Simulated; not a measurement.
**LaN (zincblende structure)**

The computed numbers are results of PBE, scalar-relativistic (no spin polarisation) in a plane-wave PAW code at 420 eV, Γ-centred 10×10×10 mesh, 0.05 eV Gaussian smearing. The datasets are the program's generated set soft_2.

```
CELL_PARAMETERS angstrom
0.00000 2.80646 2.80646
2.80646 0.00000 2.80646
2.80646 2.80646 0.00000
ATOMIC_POSITIONS crystal
La 0.00000 0.00000 0.00000
N 0.25000 0.25000 0.25000
```

This is a trial structure; measured cells of the compound in the Crystallography Open Database are in space group Fm-3m (rock salt).

Cell and atoms are those of this level's equilibrium.

Path: Γ–X–U | K–Γ–L–W–X, with Γ = (0.000, 0.000, 0.000), X = (-0.500, -0.500, 0.000), U = (-0.375, -0.375, 0.250), K = (-0.375, 0.000, 0.375), L = (0.000, 0.000, 0.500), W = (-0.500, -0.250, 0.250) in reciprocal vectors of the calculation's cell.

Task: Is it a metal or an insulator, and if it has a gap, where are the band edges on this path?

Result: An insulator with a gap of 1.17 eV on the path, the valence band topping at X and the conduction band bottoming at Γ; the smallest direct gap is 2.25 eV.

Levels between -5 and 3 eV from the Fermi level at the path's named points:
```tsv
point	below E_F (eV)	above E_F (eV)
Γ	-2.52 -2.52 -2.52	0.58
X	-3.09 -0.59 -0.59	1.66 2.70
U and K	-2.48 -1.02 -0.88	1.52 2.86
L	-1.94 -1.94 -1.20	1.97
W	-1.90 -1.76 -0.81	1.77 2.73
```

Formal charges La³⁺, N³⁻ balance and leave closed shells on every ion, so a band insulator is expected, and the gap is 1.17 eV.

Within 0.6 eV of the edges the projected states are 74 % N 2p at the top of the valence band and 51 % La 6s at the bottom of the conduction band. The valence edge mixes anion p with metal states, so the bond is partly covalent and the gap isn't a plain transfer from N to La.

Kohn–Sham gaps of semilocal functionals lie under measured ones, often by a third or more. These numbers lack spin–orbit coupling.

Cost: the PBE single point behind this (2 atoms in its input) needed 20 s (wall time) on 2 threads of Arm Neoverse N1, with a peak memory of 0.34 GiB. The command was `dft run input.yaml --threads 2 --pin off --max-ram 2662MiB --backend cpu --events-out ev --progress --plain --runs-dir out`. The host was shared, so the time is rough. The program was a development build.
